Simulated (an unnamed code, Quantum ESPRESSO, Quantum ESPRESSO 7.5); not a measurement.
# silicene, 1 layer: biaxial strain by an ASE script

How do the band edges of silicene, 1 layer move against the vacuum when the sheet is stretched?

Calculated with Quantum ESPRESSO 7.5; plane-wave DFT, PBE, GBRV ultrasoft pseudopotentials (geometry by the unnamed code with PAW datasets; geometry under PBE).

### 1. Starting point

The cell holds 2 atoms: 2 Si. Its edges and angles: a = 3.870 Å, b = 3.870 Å, c = 15.450 Å, α = 90.0°, β = 90.0°, γ = 120.0°. It derives from Si. Vacuum lies along c.

Structure file:

```cif
data_structure
_symmetry_space_group_name_H-M 'P 1'
_symmetry_Int_Tables_number 1
_cell_length_a 3.8700
_cell_length_b 3.8700
_cell_length_c 15.4500
_cell_angle_alpha 90.000
_cell_angle_beta 90.000
_cell_angle_gamma 120.000
_cell_volume 200.39
loop_
_atom_site_label
_atom_site_type_symbol
_atom_site_fract_x
_atom_site_fract_y
_atom_site_fract_z
_atom_site_occupancy
Si1 Si 0.66667 0.33333 0.48544 1
Si2 Si 0.33333 0.66667 0.51456 1
```

### 2. Relaxation with the unnamed code

The geometry comes first, from a plane-wave PAW code, so that the later runs on this slab share one structure.

input.yaml

```yaml
crystal:
  lattice:
    - [3.87, 0.0, 0.0]
    - [-1.935, 3.3515183126, 0.0]
    - [0.0, 0.0, 15.45]
  atoms:
    - { symbol: Si, position: [0.6666666667, 0.3333333333, 0.4854368932] }
    - { symbol: Si, position: [0.3333333333, 0.6666666667, 0.5145631068] }
kpoints:
  mp_grid: { grid: [12, 12, 1] }
hamiltonian:
  xc: pbe
scf:
  occupations: { method: fermi_dirac, width: 0.05 }
  convergence: { dr2_threshold: 1.0e-08 }
efield:
  axis: 3
  dipole_correction: true
  ramp_position: 0.97
  ramp_width: 0.04
relax:
  f_tol: 0.01
  cell: { fix: [c, alpha, beta] }
output:
  write_potential: true
  write_density: true
  volumetric_format: npy
```

Launch:

```sh
dft run input.yaml --threads 2 --pin off --max-ram 4096MiB --backend cpu --events-out ev --progress --plain --runs-dir out
```

Numbers of over 12 decimals in the logs are rounded to 6 here.

Log:

```text
Warning: relax.cell: scf.convergence.dr2_threshold = 1e-8 eV is looser than the 2e-10 eV advised for a relaxation that steers and ends on the stress (1e-10 eV for each atom of the cell: 2). What an SCF threshold leaves in a stress goes as its square root, and in the free energy as the threshold itself, and one threshold admits the most on a small cell: [figures from the program's tests cut] Set scf.convergence.dr2_threshold to 2e-10 eV or tighter. The threshold is an SCF's pass mark: one that does not reach it within its budget of iterations ends unconverged, or closes short of it on a stop that the run arms, and scf.convergence.dr2_threshold's page says what that costs each kind of run
Engine: dft, x86_64-unknown-linux-gnu
Pseudopotentials: kind: paw
Pseudopotential: Si, paw, valence charge 4, recommended cutoff 420 eV (normal), Si.paw
Functional definition: PBE
  parameter kappa = 0.804
  parameter beta = 0.066725
  exchange = pbe_x(kappa = kappa, mu = beta*pi^2/3)
  correlation = pbe_c(beta = beta)
Crystal: 2 atoms, lattice volume = 200.392 Å³
Basis set: ecut = 420 eV, 3939 PW (Γ), exchange–correlation on 54×54×216 points (8 copies of the dense FFT grid, shifted against one another)
Bands: 8, of which v1, the nominal top of the filled ones, is band 4 counted from 1 (3 counted from 0)
Symmetry: 6 space group operations
k-points: 19 of 144 (time reversal used)
Non-local potential: Si, projectors of the file, l = 0: 2, l = 1: 2, l = 2: 2
PAW form: soft (Blöchl's): semilocal exchange-correlation on the pseudo side does not see the compensation charge
PAW one-centre angular grid: Si, 110 points (default); XC on 64 Gauss nodes
Initial density: superposition of atomic densities (neutral atoms: chi_scale 0, normalization atom), corrected by the library's trained network
Initial wavefunctions: pseudopotential atomic-orbital guess
Functional: x = pbe(κ = 0.804, μ = 0.219515), c = pbe(β = 0.066725)
SCF iter   1: F=—  HF=-1270.335309 eV  |F-HF|=—  |Δ(HF+E_count)|=         —  Δρ=7.75e-4  dr2=1.74e-3  ethr=1.77e-3  p=-0.000 e·Å  D=-4.37e-4 V/Å  ΔV_dip=0.01 eV  dr2_dipole=4.58e-7  V_vac-E_F(+/−)=4.68/4.67 eV  ⟨swp⟩=8.1  Hψ=1646  notcnv=0
efield: sawtooth ramp at fractional position 0.9700 (set: `efield.ramp_position`, or a place that a band, a saddle search or an elastic batch's reference lends), width 0.0400; the density the first Hamiltonian is built on has a dipole p = -0.000 e·Å; the dipole correction subtracts the counter field D = -4.37e-4 V/Å, which shifts the + side's vacuum level by +0.01 eV against the − side's; the planar-averaged density in the ramp window peaks in size at 3.6e-5 e/Å³
preconditioner: auto → LDOS  [metal: Δε(μ)=0.000 eV  Ē_g=8.393 eV  σ=0.050 eV  W_gap=0.00  n_scr=6 (ndim 8)  ℏωp=7.4 eV  f_vac=0.670  D(μ)=0.28/eV (n_scr^D=2)  β→1.0]
SCF iter   2: F=—  HF=-1270.340313 eV  |F-HF|=—  |Δ(HF+E_count)|=   5.00e-3  Δρ=1.29e-4  dr2=3.43e-5  ethr=2.17e-5  p=0.000 e·Å  D=1.60e-4 V/Å  ΔV_dip=-0.00 eV  dr2_dipole=4.87e-7  V_vac-E_F(+/−)=4.59/4.60 eV  ⟨swp⟩=2.9  Hψ=468  notcnv=0
SCF iter   3: F=—  HF=-1270.340324 eV  |F-HF|=—  |Δ(HF+E_count)|=   1.17e-5  Δρ=2.89e-5  dr2=6.52e-6  ethr=4.29e-7  p=-0.000 e·Å  D=-2.23e-4 V/Å  ΔV_dip=0.00 eV  dr2_dipole=1.00e-6  V_vac-E_F(+/−)=4.60/4.60 eV  ⟨swp⟩=2.3  Hψ=226  notcnv=0
SCF iter   4: F=—  HF=-1270.340336 eV  |F-HF|=—  |Δ(HF+E_count)|=   1.20e-5  Δρ=1.88e-5  dr2=4.03e-6  ethr=8.15e-8  p=0.000 e·Å  D=2.03e-4 V/Å  ΔV_dip=-0.00 eV  dr2_dipole=8.35e-7  V_vac-E_F(+/−)=4.60/4.60 eV  ⟨swp⟩=2.4  Hψ=210  notcnv=0
SCF iter   5: F=—  HF=-1270.340336 eV  |F-HF|=—  |Δ(HF+E_count)|=   5.62e-7  Δρ=8.36e-6  dr2=6.27e-7  ethr=5.04e-8  p=0.000 e·Å  D=7.50e-5 V/Å  ΔV_dip=-0.00 eV  dr2_dipole=1.21e-7  V_vac-E_F(+/−)=4.60/4.60 eV  ⟨swp⟩=1.3  Hψ=164  notcnv=0
SCF iter   6: F=—  HF=-1270.340336 eV  |F-HF|=—  |Δ(HF+E_count)|=   1.88e-8  Δρ=2.32e-6  dr2=4.30e-8  ethr=7.83e-9  p=0.000 e·Å  D=2.00e-5 V/Å  ΔV_dip=-0.00 eV  dr2_dipole=7.93e-9  V_vac-E_F(+/−)=4.60/4.60 eV  ⟨swp⟩=1.8  Hψ=184  notcnv=0
SCF iter   7: F=-1270.340336 eV  HF=-1270.340336 eV  |F-HF|=6.52e-10  |Δ(HF+E_count)|=   6.14e-9  Δρ=3.36e-7  dr2=1.38e-9  ethr=1.25e-10  p=0.000 e·Å  D=4.52e-6 V/Å  ΔV_dip=-0.00 eV  dr2_dipole=3.15e-10  V_vac-E_F(+/−)=4.60/4.60 eV  ⟨swp⟩=9.3  Hψ=828  notcnv=0
SCF 1 converged in 7 iterations: F = -1270.340336 eV  dr2 = 1.38e-9
  greatest PAW one-centre occupation: 0.650 electrons in one spin orbital (limit 2), on the Si atom at site 0 (counted from 0), in its partial waves of l = 0
relax step   1: F+E_penalty+E_count = -1270.34033567 eV  Δ(F+E_penalty+E_count) = +0.000e0 eV  max|allowed force component| = 1.660e-3 eV/Å  Δτ_max = 0.0000 Å  P = -0.016 GPa  Ω = 200.392 Å³  fix = [c, alpha, beta]  reactions: c +0.001 GPa  (7 SCF iters, accepted)
Initial density: handed on by an earlier stage of this run
Initial wavefunctions: pseudopotential atomic-orbital guess (no wavefunctions were taken with the density)
iter 1 solved again at ethr=1.24e-6 eV; its pass at ethr=3.10e-3 eV (dr2=9.94e-5 eV) is discarded
SCF iter   1: F=—  HF=-1270.340333 eV  |F-HF|=—  |Δ(HF+E_count)|=         —  Δρ=6.19e-7  dr2=1.72e-9  ethr=1.24e-6  p=0.000 e·Å  D=4.52e-6 V/Å  ΔV_dip=-0.00 eV  dr2_dipole=3.24e-10  V_vac-E_F(+/−)=4.60/4.60 eV  ⟨swp⟩=3.5  Hψ=2106  notcnv=0
efield: sawtooth ramp at fractional position 0.9700 (set: `efield.ramp_position`, or a place that a band, a saddle search or an elastic batch's reference lends), width 0.0400; the density the first Hamiltonian is built on has a dipole p = 0.000 e·Å; the dipole correction subtracts the counter field D = 4.52e-6 V/Å, which shifts the + side's vacuum level by -0.00 eV against the − side's; the planar-averaged density in the ramp window peaks in size at 7.7e-8 e/Å³
eigensolver tolerance schedule: the retry pair's looser diagonalisation over-reported the residual by 57862.53 of it (diagonalisation noise at an unbounded share of the residual, at the tolerance the schedule requests for it); recorded, not acted on — ethr = c·dr2/N_el stays at c = 1.0e-1
preconditioner: auto → LDOS  [insulator: Δε(μ)=0.555 eV  Ē_g=8.404 eV  σ=0.050 eV  W_gap=0.50  n_scr=6 (ndim 8)  ℏωp=7.4 eV  f_vac=0.651  D(μ)=0.28/eV (n_scr^D=2)  ε∞_Penn≈1.8  β→1.0]
SCF iter   2: F=—  HF=-1270.340336 eV  |F-HF|=—  |Δ(HF+E_count)|=   2.96e-6  Δρ=7.63e-7  dr2=4.26e-9  ethr=2.15e-11  p=-0.000 e·Å  D=-6.61e-6 V/Å  ΔV_dip=0.00 eV  dr2_dipole=8.67e-10  V_vac-E_F(+/−)=4.60/4.60 eV  ⟨swp⟩=14.5  Hψ=1413  notcnv=0
SCF iter   3: F=-1270.340336 eV  HF=-1270.340336 eV  |F-HF|=1.39e-11  |Δ(HF+E_count)|=  3.39e-10  Δρ=3.15e-7  dr2=1.19e-10  ethr=2.15e-11  p=0.000 e·Å  D=4.53e-7 V/Å  ΔV_dip=-0.00 eV  dr2_dipole=3.56e-12  V_vac-E_F(+/−)=4.60/4.60 eV  ⟨swp⟩=6.3  Hψ=802  notcnv=0
SCF 2 converged in 3 iterations: F = -1270.340336 eV  dr2 = 1.19e-10
  greatest PAW one-centre occupation: 0.650 electrons in one spin orbital (limit 2), on the Si atom at site 1 (counted from 0), in its partial waves of l = 0
relax step   2: F+E_penalty+E_count = -1270.34033568 eV  Δ(F+E_penalty+E_count) = -1.181e-9 eV  max|allowed force component| = 1.659e-3 eV/Å  Δτ_max = 0.0000 Å  P = -0.016 GPa  Ω = 200.392 Å³  fix = [c, alpha, beta]  reactions: c +0.001 GPa  stress off target by 2.39e-2 GPa on what of the cell is left free  SCF on the basis re-selected at this cell (its energy is not comparable with the rows above)  (3 SCF iters)
basis re-selected at this cell: Δ(F+E_penalty+E_count) = -1.181e-9 eV, ΔP = -0.000 GPa vs the last step (what re-selecting the basis moved, of the pressure what is left beyond the Pulay correction that the steps carried, after the strain that the cell walked since its last selection, with what the two solves' SCF thresholds leave and, on support functions, any second-order correction that the steps lacked; it is no m [...]
SCF converged after 3 iterations
Free energy (F): -1270.340336 eV
Harris-Foulkes:  -1270.340336 eV  (|F-HF|=1.39e-11)
Internal energy: -1270.338405 eV  (E = F + TS)
E sigma→0 (E₀):  -1270.339370 eV
Entropy (-TS):   -0.001930 eV (-0.965 meV/atom)
Fermi energy:    -2.377180 eV
Dipole field:    D = -0.000002 V/Å  (p = -0.000002 e·Å, saw-weighted, corrected)
Work function:   Φ+ = 4.5985 eV   Φ− = 4.5985 eV
Levels:          The Fermi level and band energies are counted from a zero that moves with the ramp; work functions are not
--- Per-component energies (eV) ---
  E_band       = -58.563438
  E_kinetic    = 77.628998
  E_local      = -888.891832  (includes V_loc(G=0)·N_el)
  E_nonlocal   = 52.280346
  E_hartree    = 397.961053
  E_xc         = -108.462744
  E_vxc        = -90.789660  (∫ρ·V_xc dr)
  E_paw        = -1025.327790  (= ΣΔE_a)
  E_vpaw       = -4.713393  (= ΣTr[D̂ρ^β])
  E_aug_tail   = 0.000013  (compensation charges beyond the density's cutoff)
  E_efield     = 0.000000  (sawtooth field / dipole correction)
  E_vefield    = 0.000003  (∫n·V_field dr)
  E_ewald      = 224.473551
  E_smearing   = -0.001930  (= −TS)
  E_closure    = 0.000000  (closes the sum)
  Σ components = -1270.340336   (vs F -1270.340336, Δ=0.00e0)
--- Forces (eV/Å), atoms counted from 1 ---
  atom   1  Si     0.00000000    -0.00000000    -0.00165792
  atom   2  Si     0.00000000     0.00000000     0.00166027
  max |Σ_I F_I| component: 2.35e-6 eV/Å
--- Stress (GPa, compression-positive) ---
       -0.023894      -0.000000      -0.000000
       -0.000000      -0.023894       0.000000
       -0.000000       0.000000       0.000533
  P = ⅓ Tr σ = -0.0158 GPa (-0.158 kbar)
--- Band table (eV; the first three rows and the last of 19) ---
  k-point 0: bands = ["-13.4616", "-5.5359", "-3.6459", "-3.6459", "-0.5307", "0.2035", "0.5897", "0.5897"]
  k-point 1: bands = ["-13.3808", "-5.4813", "-4.2516", "-3.7892", "-0.1246", "0.2578", "0.6672", "0.8887"]
  k-point 2: bands = ["-13.1401", "-5.6878", "-5.0273", "-4.1181", "-0.2823", "0.3802", "1.6796", "1.7078"]
  k-point 18: bands = ["-10.2162", "-10.2162", "-6.8465", "-2.3772", "-2.3772", "1.6357", "3.2645", "3.7038"]
--- Relaxed structure (1 steps of the walk, 1 accepted, 1 SCFs on fresh bases) ---
  F+E_penalty+E_count = -1270.34033568 eV   max|allowed force component| = 1.659e-3 eV/Å   (the final SCF, on the basis selected at the relaxed cell)
  cell:  # Å, volume = 200.3923 Å³
    - [3.870000, 0.0, 0.0]
    - [-1.935000, 3.351518, 0.0]
    - [0.0, 0.0, 15.45]
  atoms:
    - { symbol: Si, position: [0.666667, 0.333333, 0.485437] }
    - { symbol: Si, position: [0.333333, 0.666667, 0.5145631068] }
```

Elapsed: 2.7 s, on 2 threads of AMD EPYC 7R43, shared host; peak memory 0.44 GiB.

Little changed from the start: no atom moved by 0.005 Å and no cell edge by 0.1 %.

Read from the output:

```
free energy                     : -1270.3403 eV
energy at zero smearing         : -1270.3394 eV
smearing term TS                : 0.001930 eV
Fermi energy                    : -2.377 eV
gap by band count               : 2.69e-6 eV
symmetry operations             : 6
work function of the upper face : 4.599 eV
work function of the lower face : 4.598 eV
dipole along the normal         : -2.31e-6 e·Å
```

[end of part 1 of 2]

[Logs are printed without paths, hosts, clocks, repeated set-up lines and the standing remarks that a program may print on its own settings, such as how far it seeks lower states.]

[Hosts, paths, dates, database ids (printed as entryN), source tags and the programs' standing remarks are cut or masked in the printed files.]

[Maps of the electrostatic potential energy from the unnamed code leave out the sawtooth potential of an applied field or a dipole correction, so their vacuum need not be flat; planar profiles and work functions include it.]
